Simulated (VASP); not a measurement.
# Ni: relaxation of the cell

Ni, Im-3m (no. 229), 1 atom in the cell. SCAN; PAW potentials Ni_sv_GW (PBE set).

What the run is for: choice of potentials; Relaxation passes: 2.

## Input

INCAR.step1:
```
  METAGGA = SCAN
  ISPIN = 2
  MAGMOM = 1
  LORBIT = 11
  ISMEAR = 1
  SIGMA = 0.1
  LWAVE = False
  LCHARG = False
  NSW = 60
  PREC = Accurate
  LASPH = True
  LREAL = False
  ALGO = Normal
  EDIFF = 1E-7
  NELM = 200
  GGA_COMPAT = False
  IBRION = 2
  ISIF = 3
  EDIFFG = -0.005
  NELMIN = 4
  ENCUT = 650
  LMAXMIX = 4
  LMIXTAU = True
  KPAR = 8
```

INCAR.step3, as INCAR.step1 but for:
```
- NSW = 60
- IBRION = 2
- ISIF = 3
- EDIFFG = -0.005
- NELMIN = 4
+ ISIF = 2
```

KPOINTS:
```
k-points
0
Gamma
  17 17 17
```

POSCAR.step1:
```
Ni
1.0
   -1.3837154700      1.3837154700      1.3837154700
    1.3837154700     -1.3837154700      1.3837154700
    1.3837154700      1.3837154700     -1.3837154700
Ni
1
Direct
    0.0000000000      0.0000000000      0.0000000000
```

Commands (each step's output is kept before the next begins):
```
cat potpaw_PBE.64/Ni_sv_GW/POTCAR > POTCAR
cp INCAR.step1 INCAR
cp POSCAR.step1 POSCAR
mpirun -np 8 vasp_std > vasp.out
cp CONTCAR POSCAR
mpirun -np 8 vasp_std > vasp.out
cp CONTCAR POSCAR
cp INCAR.step3 INCAR
mpirun -np 8 vasp_std > vasp.out
```

## Result

- Volume (A^3): 10.366
- Pressure left (GPa): -0.04
- Ionic steps: 9
- SCF steps in all: 156

Ionic steps (each pass sets up its plane waves anew for its first cell):

| Pass | Step | Energy (eV) | Volume (A^3/atom) | Pressure (GPa) | SCF steps |
|---|---|---|---|---|---|
| 1 | 1 | -16.97368 | 10.5974 | -5.27 | 23 |
| 1 | 2 | -16.97116 | 10.0722 | 5.57 | 16 |
| 1 | 3 | -16.97731 | 10.3863 | -0.24 | 16 |
| 1 | 4 | -16.97730 | 10.3726 | 0.14 | 11 |
| 1 | 5 | -16.97731 | 10.3776 | 0.01 | 9 |
| 2 | 6 | -16.97311 | 10.3776 | -0.32 | 23 |
| 2 | 7 | -16.97307 | 10.3465 | 0.49 | 11 |
| 2 | 8 | -16.97311 | 10.3704 | -0.10 | 13 |
| 2 | 9 | -16.97311 | 10.3665 | -0.00 | 11 |

The volume after each pass is 10.3776, 10.3665 A^3/atom.

VASP 6.6.1 took 877 s on 8 cores (Intel Xeon Platinum 8259CL @ 2.50GHz (Skylake/Cascade Lake)), a shared host.
